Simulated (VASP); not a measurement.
# Si49H20 in VASP: further runs, part 3 of 3

VASP 6.6.1. Earlier steps stand in the parts before.

**4. Single point, RPBE**

INCAR reads:

```
PREC = Accurate
ENCUT = 400
EDIFF = 1E-7
ISMEAR = 0
SIGMA = 0.05
LREAL = Auto
LASPH = True
NELM = 60
ALGO = Fast
ISIF = 2
LWAVE = False
LCHARG = False
GGA = RP
NBANDS = 148
ISYM = 0
NCORE = 4
```

KPOINTS reads:

```
regular mesh
0
Gamma
  1 1 1
```

POSCAR is that of step 3.

Potentials or basis: VASP PAW PBE potentials, release 64 (Si, H).

The run is started by

```bash
$ cat potpaw_PBE.64/Si/POTCAR potpaw_PBE.64/H/POTCAR > POTCAR
$ mpirun -np 8 vasp_gam > vasp.out
```

OUTCAR:

```text
PREC = Accurate
   ENCUT = 400
   EDIFF = 1E-7
   ISMEAR = 0
   LREAL = Auto
   LASPH = True
   NELM = 60
   ISIF = 2
   GGA = RP
   ISYM = 0

 ion  position               nearest neighbor table
   1  0.685  0.315  0.410-   9 2.34  15 2.34   8 2.35  24 3.13  20 3.13
   2  0.814  0.682  0.410-  16 2.33  10 2.33   5 2.33  24 3.09
   3  0.049  0.951  0.429-  69 1.50  11 2.35  10 2.35   6 2.40
   4  0.318  0.186  0.410-  12 2.33  11 2.33   7 2.33  20 3.09
   5  0.963  0.540  0.438-   2 2.33   9 2.37  13 2.38
   6  0.206  0.794  0.427-  49 2.35  13 2.36  14 2.36   3 2.40
   7  0.460  0.037  0.438-   4 2.33  15 2.37  14 2.38
   8  0.539  0.461  0.440-   1 2.35  12 2.37  16 2.37
   9  0.874  0.390  0.377-   1 2.34   5 2.37  17 2.37  24 2.37
  10  0.883  0.872  0.376-   2 2.33   3 2.35  23 2.37  18 2.38
  11  0.128  0.117  0.376-   4 2.33   3 2.35  17 2.37  19 2.38
  12  0.388  0.377  0.378-   4 2.33   8 2.37  21 2.38  20 2.38
  13  0.113  0.630  0.377-  18 2.33   6 2.36  21 2.37   5 2.38
  14  0.370  0.887  0.377-  19 2.33   6 2.36  22 2.37   7 2.38
  15  0.610  0.126  0.377-   1 2.34   7 2.37  23 2.37  20 2.37
  16  0.623  0.612  0.378-   2 2.33   8 2.37  22 2.38  24 2.38
[... 320 lines left out ...]
  band No.  band energies     occupation
      1     -12.5247      2.00000
      2     -11.6810      2.00000
      3     -11.6729      2.00000
      4     -11.6317      2.00000
      5     -11.2384      2.00000
      6     -11.2315      2.00000
[... 112 lines left out ...]
    119       1.1528      0.00000
    120       1.1972      0.00000
 [bands above 120 left out]

------------------------ aborting loop because EDIFF is reached ----------------------------------------

  FORCE on cell =-STRESS in cart. coord.  units (eV):
  Direction    XX          YY          ZZ          XY          YZ          ZX
  --------------------------------------------------------------------------------------
  -------------------------------------------------------------------------------------
  Total       37.1056348     25.9950427     12.6649410      0.0044196     -0.0364187      1.1833338
  in kB       21.5081038     15.0679022      7.3411725      0.0025618     -0.0211099      0.6859138
  external PRESSURE =      14.6390595 kB  Pullay stress =       0.0000000 kB

 VOLUME and BASIS-vectors are now :
 -----------------------------------------------------------------------------
  energy-cutoff  :      400.00
  volume of cell :     2764.07
      direct lattice vectors                 reciprocal lattice vectors
     7.680593857  7.680593857  0.000000000     0.065099133  0.065099133  0.000000000
    -7.680593857  7.680593857  0.000000000    -0.065099133  0.065099133  0.000000000
     0.000000000  0.000000000 23.427650000     0.000000000  0.000000000  0.042684606

 POSITION                                       TOTAL-FORCE (eV/Angst)
 -----------------------------------------------------------------------------------
      2.84197      7.68098      9.60349        -0.085870      0.000095     -0.028499
      1.01214     11.49321      9.60155         0.125427     -0.018794     -0.049530
     -6.92158      7.68130     10.03893        -0.036392     -0.000158      0.157395
      1.01192      3.86846      9.60126         0.125338      0.018832     -0.049496
      3.24825     11.54648     10.27069        -0.033603     -0.031092      0.187763
     -4.52027      7.68016     10.01295         0.005663      0.000084      0.096448
[... 61 lines left out ...]
     -2.83733      6.52209     12.45391         0.030573     -0.004355      0.035173
     -7.48984      7.68115     11.42822        -0.023779      0.000270      0.033920
 -----------------------------------------------------------------------------------
    total drift:                                0.000477      0.000165     -0.036960

  FREE ENERGIE OF THE ION-ELECTRON SYSTEM (eV)
  ---------------------------------------------------
  free  energy   TOTEN  =      -309.6440947817 eV

  energy  without entropy=     -309.6440947817  energy(sigma->0) =     -309.64409478
```

OSZICAR:

```text
N       E                     dE             d eps       ncg     rms          rms(c)
DAV:   1     0.106068765543E+04    0.10607E+04   -0.71856E+04   304   0.929E+02
DAV:   2    -0.206586361341E+03   -0.12673E+04   -0.12178E+04   356   0.194E+02
DAV:   3    -0.316666092330E+03   -0.11008E+03   -0.10825E+03   384   0.557E+01
[... 20 lines left out ...]
RMM:  24    -0.309644091936E+03   -0.53745E-05   -0.39163E-07   278   0.866E-04    0.252E-04
RMM:  25    -0.309644093851E+03   -0.19152E-05   -0.14227E-07   264   0.549E-04    0.146E-04
RMM:  26    -0.309644094498E+03   -0.64684E-06   -0.56460E-08   238   0.365E-04    0.121E-04
RMM:  27    -0.309644094755E+03   -0.25710E-06   -0.23121E-08   190   0.252E-04    0.629E-05
RMM:  28    -0.309644094782E+03   -0.27008E-07   -0.49133E-09   133   0.185E-04
   1 F= -.30964409E+03 E0= -.30964409E+03  d E =-.117161E-11
```

Wall time 1.9 min (8 MPI ranks of Intel Xeon 6975P-C (Granite Rapids), shared host); peak memory 0.34 GiB.

What came out:

* Free energy: -309.6441 eV
* Largest force: 0.441 eV/Å
* Band gap on the k mesh: 0.53 eV, direct

Forces on the atoms (eV/Å):
```
Si  -0.086  0.000 -0.028
Si   0.125 -0.019 -0.050
Si  -0.036  0.000  0.157
Si   0.125  0.019 -0.049
Si  -0.034 -0.031  0.188
Si   0.006  0.000  0.096
Si  -0.034  0.031  0.186
Si   0.048  0.001  0.196
Si  -0.012 -0.021  0.127
Si  -0.027 -0.040  0.095
Si  -0.027  0.041  0.095
Si   0.022 -0.007  0.113
Si  -0.002 -0.039  0.096
Si  -0.002  0.039  0.096
Si  -0.011  0.022  0.127
Si   0.022  0.007  0.113
Si   0.016 -0.002  0.034
Si  -0.035 -0.058  0.095
Si  -0.035  0.058  0.095
Si   0.000 -0.010  0.178
Si   0.001  0.000  0.021
Si   0.001  0.000  0.021
Si   0.016  0.002  0.034
Si   0.000  0.010  0.179
Si   0.015  0.000 -0.007
Si  -0.011  0.004 -0.028
Si  -0.013  0.000 -0.046
Si  -0.011 -0.004 -0.028
Si  -0.009 -0.011 -0.008
Si   0.009  0.000 -0.022
Si  -0.009  0.011 -0.008
Si  -0.006  0.000 -0.039
Si   0.021  0.000 -0.047
Si  -0.004 -0.006 -0.054
Si   0.002  0.000 -0.038
Si  -0.004  0.006 -0.054
Si   0.024  0.003 -0.053
Si   0.024  0.000 -0.048
Si   0.024 -0.003 -0.053
Si  -0.009  0.000 -0.048
Si   0.260  0.027 -0.219
Si  -0.348 -0.017 -0.268
Si  -0.349  0.018 -0.269
Si  -0.325 -0.001 -0.239
Si   0.295 -0.003 -0.275
Si   0.295  0.003 -0.274
Si   0.260 -0.026 -0.218
Si  -0.326  0.001 -0.239
Si   0.062 -0.001  0.169
H   -0.327 -0.023 -0.034
H    0.309  0.023  0.043
H   -0.304  0.028  0.060
H    0.337 -0.026 -0.056
H   -0.304 -0.027  0.060
H    0.337  0.026 -0.056
H   -0.303  0.026  0.057
H    0.343 -0.030 -0.046
H   -0.340  0.008 -0.046
H    0.312 -0.016  0.040
H   -0.339 -0.008 -0.046
H    0.312  0.016  0.040
H   -0.327  0.023 -0.034
H    0.309 -0.023  0.043
H   -0.303 -0.026  0.057
H    0.343  0.030 -0.046
H    0.026  0.008  0.040
H    0.000 -0.007  0.052
H    0.031 -0.004  0.035
H   -0.024  0.000  0.034
```

Levels at points of the mesh, in eV from the valence-band top:
```tsv
k point	band 106	band 107	band 108	band 109	band 110	band 111
(0.00, 0.00, 0.00)	-0.28	-0.13	0.00	0.53	1.14	1.24
```

Caveat: the PAW data sets were made with another functional, which shifts forces and pressure a little. RPBE gaps usually lie below the measured ones, often by a third to a half.

**5. Overview**

| task | level | cell | gap on the mesh (eV) | largest force (eV/Å) |
| --- | --- | --- | --- | --- |
| relaxation of the atoms | PBE+D3(BJ) | atoms relaxed | 0.50 | - |
| single point | PBE | as given | 0.50 | 0.39 |
| single point | RPBE | as given | 0.53 | 0.44 |

Alike in all rows: potentials or basis VASP PAW PBE potentials, release 64 (Si, H); no spin polarisation; k mesh 1 × 1 × 1; cutoff (eV) 400; smearing gaussian 0.05 eV.

Caveats: the PAW data sets were made with another functional, which shifts forces and pressure a little (some runs).

Total energies depend on the potentials used, so only differences within one code and one set of settings carry meaning.
